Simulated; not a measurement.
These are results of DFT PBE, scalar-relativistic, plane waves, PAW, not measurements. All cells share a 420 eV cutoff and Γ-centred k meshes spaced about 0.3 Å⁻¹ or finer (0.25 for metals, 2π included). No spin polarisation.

Temperature and zero-point effects are left out.

Two forms of Be2CdO3 were relaxed alike.

A.

```
CELL_PARAMETERS angstrom
3.30677 -4.42835 0.00000
3.30677 4.42835 0.00000
0.00000 0.00000 4.05257
ATOMIC_POSITIONS crystal
Be 0.83513 0.83513 0.50000
Be 0.83513 0.83513 0.00000
Be 0.16487 0.16487 0.50000
Be 0.16487 0.16487 0.00000
Cd 0.70717 0.29283 0.75000
Cd 0.29283 0.70717 0.25000
O 0.61244 0.83593 0.75000
O 0.83593 0.61244 0.25000
O 0.08600 0.91400 0.75000
O 0.38756 0.16407 0.25000
O 0.16407 0.38756 0.75000
O 0.91400 0.08600 0.25000
```

B.

```
CELL_PARAMETERS angstrom
2.93934 0.00000 0.00000
-1.46967 2.54554 0.00000
0.00000 0.00000 7.76722
ATOMIC_POSITIONS crystal
Be 0.66667 0.33333 0.63391
Be 0.33333 0.66667 0.35468
Cd 0.00000 0.00000 0.00460
O 0.66667 0.33333 0.83656
O 0.33333 0.66667 0.56023
O 0.00000 0.00000 0.28503
```

Task: Which would you expect to be lower, and how large is the difference?

Result: B is lower, by 32 meV/atom. A has space group Cmcm (No. 63), 9.9 Å³/atom and a gap of 1.57 eV on its mesh; B has Be and Cd ordered on zinc blende sites, space group P3m1 (No. 156), 9.7 Å³/atom and a gap of 0.77 eV. Counting O atoms around Be and Cd (those within 1.25 times the shortest such distance or 1.15 times the sum of covalent radii, 1.27 where that leaves under three; a plus sign parts nearer from farther groups), A has Be 4, Cd 2+6 and B has Be 1+3, Cd 4. In A, Be has 4 O at 1.60–1.67 Å; Cd is surrounded by 2 O at 2.43 Å and 6 O at 2.65–2.73 Å; O on a site of symmetry m is surrounded by 2 Be at 1.60 Å, 1 Cd at 2.43 Å, 1 O at 2.53 Å and 2 Cd at 2.65 Å; 1 more site not described. In B, Be on its first site has 1 O at 1.57 Å and 3 O at 1.79 Å; Cd has 4 O at 2.14–2.18 Å; O on its first site is surrounded by 1 Be at 1.57 Å and 3 Cd at 2.14 Å; 3 more sites not described. Both come from trial cells of a structure search, whose lowest cell (Cmc2_1, 9.3 Å³/atom) lies 251 meV/atom below the lower of the two.

Kohn–Sham gaps at this level usually fall short of measured ones. Cells relaxed within their symmetry can be saddle points. Some candidate types were left out of the draw beforehand, so a known form may be missing.

Timing: 3 of the runs behind this (PBE cell relaxation; inputs of 6 to 12 atoms) needed 57 s to 4.2 min of wall time each, on one thread of Intel Xeon Platinum 8259CL (Skylake/Cascade Lake). Launch command: `dft run input.yaml --threads 1 --pin off --max-ram 2560MiB --backend cpu --events-out ev --progress --plain --runs-dir out`. The hosts were shared with other jobs. The program was a development build.
